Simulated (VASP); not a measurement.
# B9N11 in VASP: further runs

The runs below take B9N11 through single point, with PBE+D3(BJ).

Program: VASP 6.6.1. These are calculated values, not measurements. Logs are shortened: lines on timing, memory, paths and dates and some standing lists are left out, and cuts for length are marked.

**1. The slab as given**

The cell holds a slab with vacuum, 20 atoms: a = 7.530 Å, b = 7.530 Å, c = 12.000 Å, α = 90.00°, β = 90.00°, γ = 120.00°.

The cell was built by a generator and needn't be a form met in nature.

**2. Single point, PBE+D3(BJ)**

Input file INCAR:

```
SYSTEM = B9N11
  PREC = Accurate
  ENCUT = 520
  EDIFF = 1E-6
  ISMEAR = -1
  SIGMA = 0.02
  LREAL = Auto
  LASPH = .TRUE.
  NELM = 80
  ALGO = Fast
  ISIF = 2
  LWAVE = .FALSE.
  LCHARG = .FALSE.
  GGA = PE
  IVDW = 12
  NBANDS = 57
```

Input file KPOINTS:

```
Automatic mesh
0
G
  1 1 1
  0 0 0
```

Input file POSCAR:

```
B9N11
1.0
    7.5300000000      0.0000000000      0.0000000000
   -3.7650000000      6.5211710000      0.0000000000
    0.0000000000      0.0000000000     12.0000000000
B N
9 11
Direct
   -0.0001910114     -0.0012178794      0.0732515833
   -0.0002064191      0.3321359001      0.0738155833
   -0.0001825065      0.6654363150      0.0735690833
    0.3331512644     -0.0012350543      0.0737063333
    0.3331362100      0.3321210255      0.0735723333
    0.3331322478      0.6654721982      0.0736025000
    0.6664540977     -0.0012115922      0.0734990000
    0.6665058023      0.3321181119      0.0736720000
    0.6664737880      0.6654410688      0.0728350000
    0.2220204523      0.1098937599      0.0735717500
    0.2220354258      0.4432341983      0.0738206667
    0.2220257033      0.7765608355      0.0737065833
    0.5553685447      0.1099009672      0.0737375833
    0.5553745948      0.4432549001      0.0733505000
    0.5553798040      0.7765447341      0.0730763333
    0.8886953373      0.1098796520      0.0735712500
    0.8887011383      0.4432368052      0.0737210000
    0.8886733602      0.7765645158      0.0730107500
    0.7207462423      0.8384388325      0.3557564167
    0.8044287176      0.7534800115      0.3494864167
```

Potentials or basis: VASP PAW PBE potentials, release 64 (B, N).

Started as:

```sh
$ cat potpaw_PBE.64/B/POTCAR potpaw_PBE.64/N/POTCAR > POTCAR
$ mpirun -np 1 vasp_gam > vasp.out
```

OUTCAR:

```text
SYSTEM = B9N11
   PREC = Accurate
   ENCUT = 520
   EDIFF = 1E-6
   ISMEAR = -1
   LREAL = Auto
   LASPH = .TRUE.
   NELM = 80
   ISIF = 2
   GGA = PE
   IVDW = 12
 IVDW          = 12

 ion  position               nearest neighbor table
   1  1.000  0.999  0.073-  16 1.45  10 1.45  18 1.45
   2  1.000  0.332  0.074-  17 1.45  11 1.45  16 1.45
   3  1.000  0.665  0.074-  17 1.45  12 1.45  18 1.45
   4  0.333  0.999  0.074-  12 1.45  13 1.45  10 1.45
   5  0.333  0.332  0.074-  11 1.45  10 1.45  14 1.45
   6  0.333  0.665  0.074-  12 1.45  11 1.45  15 1.45
[... 10 lines left out ...]
  17  0.889  0.443  0.074-   2 1.45   8 1.45   3 1.45
  18  0.889  0.777  0.073-   9 1.45   1 1.45   3 1.45
  19  0.721  0.838  0.356-  20 1.10
  20  0.804  0.753  0.349-  19 1.10

  LATTYP: Found a hexagonal cell.
 ALAT       =     7.5300000000
 C/A-ratio  =     1.5936254980

  Lattice vectors:

 A1 = (   7.5300000000,   0.0000000000,   0.0000000000)
 A2 = (  -3.7650000000,   6.5211710000,   0.0000000000)
 A3 = (   0.0000000000,   0.0000000000,  12.0000000000)

Analysis of symmetry for initial positions (statically):
=====================================================================
 Subroutine PRICEL returns:
 Original cell was already a primitive cell.

 Routine SETGRP: Setting up the symmetry group for a
 hexagonal supercell.

 Subroutine GETGRP returns: Found  1 space group operations
 (whereof  1 operations were pure point group operations)
 out of a pool of 24 trial point group operations.

The static configuration has the point symmetry C_1 .

Analysis of symmetry for dynamics (positions and initial velocities):
=====================================================================
 Subroutine PRICEL returns:
 Original cell was already a primitive cell.

 Routine SETGRP: Setting up the symmetry group for a
 hexagonal supercell.

 Subroutine GETGRP returns: Found  1 space group operations
 (whereof  1 operations were pure point group operations)
 out of a pool of 24 trial point group operations.

The dynamic configuration has the point symmetry C_1 .

 Subroutine INISYM returns: Found  1 space group operations
 (whereof  1 operations are pure point group operations),
 and found     1 'primitive' translations

----------------------------------------------------------------------------------------

                                     Primitive cell

  volume of cell :     589.2530

  direct lattice vectors                    reciprocal lattice vectors
     7.530000000  0.000000000  0.000000000     0.132802125  0.076673346  0.000000000
    -3.765000000  6.521171000  0.000000000     0.000000000  0.153346692  0.000000000
     0.000000000  0.000000000 12.000000000     0.000000000  0.000000000  0.083333333

  length of vectors
     7.530000000  7.529999748 12.000000000     0.153346687  0.153346692  0.083333333

  position of ions in fractional coordinates (direct lattice)
     0.999808989  0.998782121  0.073251583
     0.999793581  0.332135900  0.073815583
     0.999817493  0.665436315  0.073569083
     0.333151264  0.998764946  0.073706333
     0.333136210  0.332121026  0.073572333
     0.333132248  0.665472198  0.073602500
[... 12 lines left out ...]
     0.720746242  0.838438833  0.355756417
     0.804428718  0.753480012  0.349486417

  ion indices of the primitive-cell ions
   primitive index   ion index
                 1           1
                 2           2
                 3           3
                 4           4
                 5           5
                 6           6
[... 12 lines left out ...]
                19          19
                20          20

----------------------------------------------------------------------------------------

 KPOINTS: Automatic mesh

Automatic generation of k-mesh.
 Grid dimensions read from file:
 generate k-points for:    1    1    1

 Generating k-lattice:

  Cartesian coordinates                     Fractional coordinates (reciprocal lattice)
     0.132802125  0.076673346  0.000000000     1.000000000 -0.000000000  0.000000000
     0.000000000  0.153346692  0.000000000     0.000000000  1.000000000  0.000000000
     0.000000000  0.000000000  0.083333333     0.000000000  0.000000000  1.000000000

  Length of vectors
     0.153346687  0.153346692  0.083333333

  Shift w.r.t. Gamma in fractional coordinates (k-lattice)
     0.000000000  0.000000000  0.000000000

 Subroutine IBZKPT returns following result:
 ===========================================

 Found      1 irreducible k-points:

 Following reciprocal coordinates:
            Coordinates               Weight
  0.000000  0.000000  0.000000      1.000000
   k-points           NKPTS =      1   k-points in BZ     NKDIM =      1   number of bands    NBANDS=     57
   number of dos      NEDOS =    301   number of ions     NIONS =     20
   total plane-waves  NPLWV = 282240
   dimension x,y,z NGX =    56 NGY =   56 NGZ =   90
   dimension x,y,z NGXF=   112 NGYF=  112 NGZF=  180
   ions per type =               9  11
   NGX,Y,Z   is equivalent  to a cutoff of  12.36, 12.36, 12.47 a.u.
   NGXF,Y,Z  is equivalent  to a cutoff of  24.73, 24.73, 24.94 a.u.
 SYSTEM =  B9N11
   PREC   = accura    normal or accurate (medium, high low for compatibility)
   ISTART =      0    job   : 0-new  1-cont  2-samecut
   ICHARG =      2    charge: 1-file 2-atom 10-const
   ISPIN  =      1    spin polarized calculation?
   LNONCOLLINEAR =      F non collinear calculations
   LSORBIT =      F    spin-orbit coupling
   LASPH  =      T    aspherical Exc in radial PAW
   ENCUT  =  520.0 eV  38.22 Ry    6.18 a.u.  14.00 14.00 22.31*2*pi/ulx,y,z
   NELM   =     80;   NELMIN=  2; NELMDL= -5     # of ELM steps
   EDIFF  = 0.1E-05   stopping-criterion for ELM
   LREAL  =      T    real-space projection
   EDIFFG = 0.1E-04   stopping-criterion for IOM
   NSW    =      0    number of steps for IOM
   IBRION =     -1    ionic relax: 0-MD 1-quasi-New 2-CG
   NFREE  =      0    steps in history (QN), initial steepest desc. (CG)
   ISIF   =      2    stress and relaxation
   ISYM   =      2    0-nonsym 1-usesym 2-fastsym
   POTIM  = 0.5000    time-step for ionic-motion
   TEBEG  =    0.0;   TEEND  =   0.0 temperature during run
   PSTRESS=    0.0 pullay stress
   NELECT =      82.0000    total number of electrons
   NUPDOWN=      -1.0000    fix difference up-down
   EMIN   =  10.00;   EMAX   =-10.00  energy-range for DOS
   EFERMI =   0.00;   METHOD = LEGACY
   ISMEAR =    -1;   SIGMA  =   0.02  broadening in eV -4-tet -1-fermi 0-gaus
   EFERMI_NEDOS =   21; number of points for ismear=-14 and -15
   IALGO  =     68    algorithm
   IMIX   =      4    mixing-type and parameters
     AMIX     =   0.40;   BMIX     =  1.00
     AMIX_MAG =   1.60;   BMIX_MAG =  1.00
  volume/ion in A,a.u.               =      29.46       198.82
  Fermi-wavevector in a.u.,A,eV,Ry     =   0.848357  1.603163  9.792252  0.719710
  Thomas-Fermi vector in A             =   1.964008
   LORBIT       =      0    0 simple, 1 ext, 2 COOP (PROOUT), +10 PAW based schemes
   GGA     = PE    functional components
   LHFCALC =     F    Hartree Fock is set to
   AEXX    =    0.0000 exact exchange contribution
   IVDW    =    12    specifies the selected vdW correction
   LEPSILON=     F    determine dielectric tensor
   LRPA    =     F    only Hartree local field effects (RPA)
 non-spin polarized calculation
 RMM-DIIS sequential band-by-band and
  energy-cutoff  :      520.00
  volume of cell :      589.25
 maximum number of plane-waves:      7910
   NGX = 29   NGY = 29   NGZ = 45

 number of electron      81.9999999 magnetization

 Free energy of the ion-electron system (eV)
  ---------------------------------------------------
  ext. energy  EPLUGINS =         0.00000000
  ---------------------------------------------------
  free energy    TOTEN  =      -174.13585611 eV

  energy without entropy =     -174.13585611  energy(sigma->0) =     -174.13585611

 E-fermi :  -2.7812     XC(G=0):  -4.0794

 val. band max:       -3.2865584790   @ k =   0.0000   0.0000   0.0000
 cond. band min:       0.4834628983   @ k =   0.0000   0.0000   0.0000
 fundamental gap:      3.7700213774
 Fermi energy:        -2.7812367689

 k-point     1 :       0.0000    0.0000    0.0000
  band No.  band energies     occupation
      1     -25.8415      2.00000
      2     -20.9255      2.00000
      3     -18.9936      2.00000
      4     -18.9928      2.00000
      5     -18.9911      2.00000
      6     -18.9877      2.00000
[... 45 lines left out ...]
     52       3.7243      0.00000
     53       3.7369      0.00000
 [bands above 53 left out]

------------------------ aborting loop because EDIFF is reached ----------------------------------------

 Edisp (eV)   -1.52221

 E8    (eV) :    -0.4764

  FORCE on cell =-STRESS in cart. coord.  units (eV):
  Direction    XX          YY          ZZ          XY          YZ          ZX
  --------------------------------------------------------------------------------------
  -------------------------------------------------------------------------------------
  Total       0.54289    -0.38859    -0.25821    -0.81441     0.07636    -0.12148
  in kB       1.47613    -1.05657    -0.70208    -2.21438     0.20763    -0.33032
  external pressure =       -0.09 kB  Pullay stress =        0.00 kB

 VOLUME and BASIS-vectors are now :
 -----------------------------------------------------------------------------
  energy-cutoff  :      520.00
  volume of cell :      589.25
      direct lattice vectors                 reciprocal lattice vectors
     7.530000000  0.000000000  0.000000000     0.132802125  0.076673346  0.000000000
    -3.765000000  6.521171000  0.000000000     0.000000000  0.153346692  0.000000000
     0.000000000  0.000000000 12.000000000     0.000000000  0.000000000  0.083333333

 POSITION                                       TOTAL-FORCE (eV/Angst)
 -----------------------------------------------------------------------------------
      3.76815      6.51323      0.87902         0.001286      0.002096     -0.003487
      6.27795      2.16591      0.88579         0.000574      0.006963      0.001679
      5.02326      4.33942      0.88283         0.001117     -0.005253      0.002265
     -1.25172      6.51312      0.88448         0.003736      0.001253      0.000061
      1.25808      2.16582      0.88287         0.000561      0.002269      0.005378
      0.00298      4.33966      0.88323        -0.001976     -0.005909     -0.000008
[... 12 lines left out ...]
      2.27050      5.46760      4.26908        -1.501814      0.878368      0.112099
      3.22050      4.91357      4.19384         1.500677     -0.876069     -0.111621
 -----------------------------------------------------------------------------------
    total drift:                                0.003768     -0.006048      0.003193

  FREE ENERGIE OF THE ION-ELECTRON SYSTEM (eV)
  ---------------------------------------------------
  free  energy   TOTEN  =      -175.6580668658 eV

  energy  without entropy=     -175.6580668658  energy(sigma->0) =     -175.65806687
```

Run time: 2.3 min. Hardware: 1 thread of AMD EPYC, shared host; peak memory 0.55 GiB.

Results:

```yaml
Free_energy: -175.6581 eV
Largest_force: 1.743 eV/Å
Band_gap_on_the_k_mesh: 3.77 eV, direct
Dispersion_energy_per_atom: -0.076 eV
```

Forces in eV/Å, atoms in the order of the input:
```
B    0.001  0.002 -0.003
B    0.001  0.007  0.002
B    0.001 -0.005  0.002
B    0.004  0.001  0.000
B    0.001  0.002  0.005
B   -0.002 -0.006  0.000
B   -0.006  0.003 -0.002
B    0.001 -0.003  0.000
B   -0.001 -0.005 -0.003
N   -0.001 -0.002  0.004
N   -0.002  0.002 -0.004
N    0.000  0.001  0.003
N    0.002 -0.002  0.000
N    0.000  0.002  0.003
N    0.006  0.002  0.005
N    0.001 -0.009  0.008
N   -0.001  0.002  0.001
N   -0.004  0.004 -0.021
N   -1.502  0.878  0.112
N    1.501 -0.876 -0.112
```

Levels at points of the mesh, in eV from the valence-band top:
```csv
k point,band 39,band 40,band 41,band 42,band 43,band 44
"(0.00, 0.00, 0.00)",-1.35,0.00,0.00,3.77,3.80,4.62
```

Caveat: the standard files for N, O and F lose accuracy on very short bonds. PBE gaps usually lie below the measured ones, often by a third to a half.

**3. Single point, PBE+D3(BJ)**

Input file INCAR:

```
PREC = Accurate
ENCUT = 520
EDIFF = 1E-6
ISMEAR = -1
SIGMA = 0.02
LREAL = Auto
LASPH = True
NELM = 80
ALGO = Normal
ISIF = 2
LWAVE = False
LCHARG = False
GGA = PE
IVDW = 12
NBANDS = 57
```

Input file KPOINTS:

```
Automatic mesh
0
Gamma
  1 1 1
```

Input file POSCAR:

```
B9N11
1.0
    7.5300000000      0.0000000000      0.0000000000
   -3.7650000000      6.5211710000      0.0000000000
    0.0000000000      0.0000000000     12.0000000000
B N
9 11
Direct
   -0.0001909568     -0.0012220198      0.0730272500
   -0.0002097722      0.3321294596      0.0737103333
   -0.0001734018      0.6654433690      0.0735935833
    0.3331480922     -0.0012358210      0.0736524167
    0.3331382376      0.3321205655      0.0735402500
    0.3331316660      0.6654734249      0.0737085833
    0.6664580326     -0.0012063784      0.0734981667
    0.6664998699      0.3321118247      0.0737014167
    0.6664717058      0.6654456692      0.0730915000
    0.2220116764      0.1098916130      0.0733629167
    0.2220310514      0.4432283711      0.0738200833
    0.2220281663      0.7765639024      0.0737083333
    0.5553645441      0.1098977469      0.0737266667
    0.5553705667      0.4432463127      0.0734938333
    0.5553775192      0.7765542416      0.0733246667
    0.8887019965      0.1098759717      0.0733235000
    0.8887027525      0.4432371119      0.0737301667
    0.8886861642      0.7765752501      0.0730761667
    0.8040795820      0.9217721786      0.3557564167
    0.8877620573      0.8368133576      0.3494864167
```

Potentials or basis: VASP PAW PBE potentials, release 64 (B, N).

Started as:

```sh
$ cat potpaw_PBE.64/B/POTCAR potpaw_PBE.64/N/POTCAR > POTCAR
$ mpirun -np 1 vasp_gam > vasp.out
```

It took 2.4 min on 1 thread of AMD EPYC, shared host; peak memory 0.5 GiB.

The run converged. Its results:

| Property | Result |
| --- | --- |
| Free energy | -175.6582 eV |
| Largest force | 1.744 eV/Å |
| Band gap on the k mesh | 3.77 eV, direct |
| Dispersion energy per atom | -0.076 eV |

Forces on the atoms (eV/Å):
```
B    0.002  0.005 -0.011
B    0.002  0.008  0.001
B    0.002 -0.003  0.003
B    0.004 -0.001  0.000
B    0.001  0.005  0.007
B   -0.005 -0.007  0.001
B   -0.006  0.004 -0.002
B   -0.001 -0.002 -0.001
B    0.002 -0.005  0.004
N   -0.003 -0.004  0.008
N   -0.003  0.001 -0.005
N   -0.001  0.000  0.001
N    0.002 -0.002 -0.001
N    0.000  0.000  0.001
N    0.008  0.005  0.011
N    0.004 -0.008  0.005
N   -0.001  0.001  0.003
N   -0.005  0.003 -0.025
N   -1.504  0.875  0.111
N    1.502 -0.875 -0.110
```

Levels at points of the mesh, in eV from the valence-band top:
| k point | band 38 | band 39 | band 40 | band 41 | band 42 | band 43 | band 44 | band 45 |
| --- | --- | --- | --- | --- | --- | --- | --- | --- |
| (0.00, 0.00, 0.00) | -1.35 | -1.35 | 0.00 | 0.00 | 3.77 | 3.80 | 4.62 | 4.63 |

Caveat: the standard files for N, O and F lose accuracy on very short bonds.

**4. Single point, PBE+D3(BJ)**

Input file INCAR:

```
SYSTEM = B9N11
ALGO     = Normal         ! electronic algorithm
EDIFF    = 1E-6           ! SCF threshold, eV
ENCUT    = 520            ! plane-wave cutoff, eV
GGA      = PE             ! functional
ISIF     = 2              ! what is computed and relaxed
ISMEAR   = -1             ! smearing method
IVDW     = 12             ! dispersion correction
LASPH    = .TRUE.         ! aspherical terms in the spheres
LCHARG   = .TRUE.         ! write CHGCAR
LELF     = .TRUE.         ! ELF
LREAL    = Auto         
LVHAR    = .TRUE.       
LWAVE    = .FALSE.        ! write WAVECAR
NBANDS   = 57             ! bands
NELM     = 60             ! most SCF steps
PREC     = Accurate       ! precision mode
SIGMA    = 0.02           ! smearing width, eV
```

Input file KPOINTS:

```
k-points
0
G
  1 1 1
  0 0 0
```

Input file POSCAR:

```
B9N11
1.0
    7.5300000000      0.0000000000      0.0000000000
   -3.7650000000      6.5211710000      0.0000000000
    0.0000000000      0.0000000000     12.0000000000
B N
9 11
Direct
   -0.0001909021     -0.0012261601      0.0728029167
   -0.0002131253      0.3321230190      0.0736051667
   -0.0001640877      0.6654505763      0.0736180833
    0.3331448433     -0.0012367411      0.0735985000
    0.3331402652      0.3321201054      0.0735080833
    0.3331310075      0.6654744984      0.0738147500
    0.6664621770     -0.0012010113      0.0734972500
    0.6664939374      0.3321055375      0.0737308333
    0.6664696235      0.6654502696      0.0733480000
    0.2220027676      0.1098894662      0.0731540833
    0.2220265442      0.4432225439      0.0738195833
    0.2220306294      0.7765669693      0.0737100833
    0.5553606763      0.1098945266      0.0737157500
    0.5553667481      0.4432378786      0.0736372500
    0.5553753672      0.7765637491      0.0735729167
    0.8887085790      0.1098721380      0.0730758333
    0.8887043666      0.4432374186      0.0737393333
    0.8886991011      0.7765859843      0.0731416667
    0.8874129217      1.0051055248      0.3557564167
    0.9710953970      0.9201467037      0.3494864167
```

Started as:

```sh
$ cat potpaw_PBE.64/B/POTCAR potpaw_PBE.64/N/POTCAR > POTCAR
$ mpirun -np 1 vasp_gam > vasp.out
```

It took 2.6 min on 1 thread of AMD EPYC, shared host; peak memory 0.51 GiB.

Results (log left out):

* Free energy: -175.6573 eV
* Largest force: 1.743 eV/Å
* Band gap on the k mesh: 3.77 eV, direct
* Dispersion energy per atom: -0.076 eV

Forces on the atoms (eV/Å):
```
B    0.001  0.004 -0.015
B    0.002  0.005 -0.001
B    0.003 -0.001  0.003
B    0.003 -0.004  0.000
B    0.001  0.005  0.005
B   -0.003 -0.005  0.001
B   -0.004  0.002 -0.002
B    0.000 -0.001  0.000
B    0.002 -0.004  0.007
N   -0.004 -0.003  0.008
N   -0.002  0.000 -0.003
N   -0.002  0.001 -0.001
N    0.002 -0.001  0.001
N   -0.001 -0.001  0.000
N    0.004  0.005  0.008
N    0.003 -0.004 -0.003
N   -0.001 -0.001  0.004
N   -0.005  0.003 -0.014
N   -1.503  0.875  0.118
N    1.503 -0.876 -0.114
```

Levels at points of the mesh, in eV from the valence-band top:
| k point | band 39 | band 40 | band 41 | band 42 | band 43 | band 44 |
| --- | --- | --- | --- | --- | --- | --- |
| (0.00, 0.00, 0.00) | -1.35 | 0.00 | 0.00 | 3.77 | 3.79 | 4.62 |

Caveat: the standard files for N, O and F lose accuracy on very short bonds. A hybrid or GW would open this gap; PBE tends to underestimate it.

(Continued in part 2 of 2.)
